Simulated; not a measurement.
The elements of this relaxed trial crystal are hidden behind letters.

```
lattice vectors (Å)
  -2.9928    3.2147    3.2649
   2.9928   -3.2147    3.2649
   2.9928    3.2147   -3.2649
fractional positions
X 0.0000 0.5000 0.5000
Z 0.0000 0.0000 0.0000
Z 0.5000 0.7526 0.2526
Z 0.5000 0.2474 0.7474
Q 0.6881 0.6881 0.0000
Q 0.6850 0.1850 0.5000
Q 0.8014 0.7663 0.5677
Q 0.8014 0.2337 0.0351
Q 0.3119 0.3119 0.0000
Q 0.3150 0.8150 0.5000
Q 0.1986 0.7663 0.9649
Q 0.1986 0.2337 0.4323
```

All numbers below come from DFT PBE, scalar-relativistic, plane waves, PAW. Settings of the last relaxation (12-atom cell): 420 eV, 6×6×6 k points, Gaussian smearing of 0.02 eV, no spin polarisation.

| Item | Value |
| --- | --- |
| Space group | Immm (No. 71) |
| Conventional cell | a = 5.986 Å, b = 6.429 Å, c = 6.530 Å |
| Volume per atom | 10.47 Å³ |
| Density | 6.14 g/cm³ |
| Energy over the elements | −1.554 eV/atom |
| Gap on the 6×6×6 mesh of the 12-atom cell | 0.91 eV |

Energies are uncorrected and count from the elements' standard states at the same level.

Task: X is a p-block element of period 5, Z is a p-block element of period 4 and Q is a p-block element of period 2. Which elements are they?

Result: X = Sn, Z = Ge, Q = O, so the formula is SnGe3O8. Density times volume gives a mean mass of 6.14 × 10.47/1.6605 = 38.7 u per atom, and this set has 38.7 u. Around Sn lie 6 O at 2.04–2.06 Å; Ge on a site of symmetry mmm has 4 O at 1.89 Å and 2 O at 2.04 Å; O on a site of symmetry mm2 has 3 Ge at 1.95–2.04 Å; 3 more sites not described. Other sets within the hints have nearly the same mass, so mass alone doesn't settle it; this one was computed.

Kohn–Sham gaps at this level usually fall short of measured ones. A later test with randomly moved atoms came back to the same energy, though modes that don't fit the test's cell weren't probed.

Wall time of the runs with 12 atoms in the input, where recorded: PBE single point, 1.3 s; PBE cell relaxation, 5.6 s. They ran on 4 threads of AMD EPYC 9R45 (Zen 5). Launch command: `dft run input.yaml --threads 4 --pin off --max-ram 8192MiB --backend cpu --events-out ev --progress --plain --runs-dir out`. This isn't a like-for-like benchmark. The hosts were shared, so the times are rough. The program was a development build.
